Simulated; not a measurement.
# BAs: rattling a relaxed structure

The cell was reached from a generator's guess, though it ends in a space group that the part of the Crystallography Open Database at hand lists for this formula.

The calculation used an electronic-structure code, DFT PBE, scalar-relativistic, plane waves, PAW. Cutoff 420 eV; k points 10×10×10 on the computed 2-atom cell (Γ-centred); Gaussian smearing, width 0.02 eV; no spin polarisation.

The cell below (2 atoms, space group F-43m (No. 216)) is relaxed within its symmetry.

```yaml
crystal:
  lattice:
    - [0.00000, 2.40462, 2.40462]
    - [2.40462, 0.00000, 2.40462]
    - [2.40462, 2.40462, 0.00000]
  atoms:
    - { symbol: B, position: [0.00000, 0.00000, 0.00000] }
    - { symbol: As, position: [0.25000, 0.25000, 0.25000] }
```

For the test a repeat of it with 8 atoms (edges 3.40, 5.89, 5.89 Å) was strained at random (σ = 1.5 % a component), the atoms were moved at random (σ = 0.10 Å), and all was relaxed again on a coarse 4×4×4 mesh (in the run’s order of axes) with 0.10 eV smearing, with no symmetry imposed.

Problem. Does it come back?

Solution. It returns, within 1 meV/atom of the unmoved cell on that mesh and with the same symmetry when read at 0.1 Å (Imm2 at 0.01 Å, so small strains and shifts remain). No instability shows in this cell; modes of other wave vectors, which need another repeat, aren't tested.

Wall times, where recorded: PBE single point (8 atoms), 3.6 s; PBE cell relaxation (2 runs, 2 to 8 atoms), 3.7 to 39 s each. They ran on one thread of AMD EPYC 9R45 (Zen 5). Launch command: `dft run input.yaml --threads 1 --pin off --max-ram 2560MiB --backend cpu --events-out ev --progress --plain --runs-dir out`. This isn't a like-for-like benchmark. The hosts were shared with other jobs. The program was a development build.
